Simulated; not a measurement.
Replacing Bi in BiPd

Computed with an electronic-structure code (plane waves, PAW, 500 eV cutoff): r²SCAN, scalar-relativistic, spin polarisation where moments were expected, Gaussian smearing of 0.05 eV.

BiPd was relaxed to zero pressure in the zincblende structure, built from a prototype.

Symmetry: F-43m, No. 216, cubic system. Conventional cell: a = 6.150 Å, b = 6.150 Å, c = 6.150 Å, α = 90.00°, β = 90.00°, γ = 90.00°. Pd (site symmetry -43m) is surrounded by 4 Bi at 2.66 Å. Around Bi (site symmetry -43m) lie 4 Pd at 2.66 Å. Neighbours are those within 15 % of a site's shortest distance, so a longer bond may be listed from one end only.

Results for BiPd: a (Å) 6.150, V (Å³/atom) 29.08, shortest unlike bond (Å) 2.66, gap (eV) metal, B0 (GPa) 65, E_f (eV/atom) 0.15.

Question: All Bi is replaced by Sb and the cell relaxed again in the same space group. What comes out?

Answer: PdSb: a (Å) 5.956, V (Å³/atom) 26.41, shortest unlike bond (Å) 2.58, gap (eV) metal, B0 (GPa) 81, E_f (eV/atom) -0.04.

The volume changes by −9.2 %, or −3.2 % in mean length, and the shortest unlike bond by -0.08 Å. The bulk modulus goes from 65.3 to 80.6 GPa, as V^−2.2: with like bonding the larger cell is the softer. The formation energy moves by -0.19 eV/atom, so in this structure PdSb lies below its elements and the other above them; other structures of either may lie lower.

Whether BiPd and PdSb form in this structure isn't claimed. Spin–orbit coupling is left out, which matters for the heaviest elements here. All functionals run on datasets generated with PBE. E_f is the formation energy from the elements run alike, at 0 K, without zero-point energy; it is good to about 0.01 eV/atom as a calculation.

All runs used the PAW datasets of the set soft_2.

Run times: 12 of the runs behind this (r2SCAN single point; inputs of 2 atoms) took 4.8 to 35 s of wall time each (median 5.7 s), on 2 threads of Arm Neoverse V2. Launch command: `dft run input.yaml --threads 2 --pin off --max-ram 2662MiB --backend cpu --events-out ev --progress --plain --runs-dir out`. The hosts were shared, and the program was a development build.
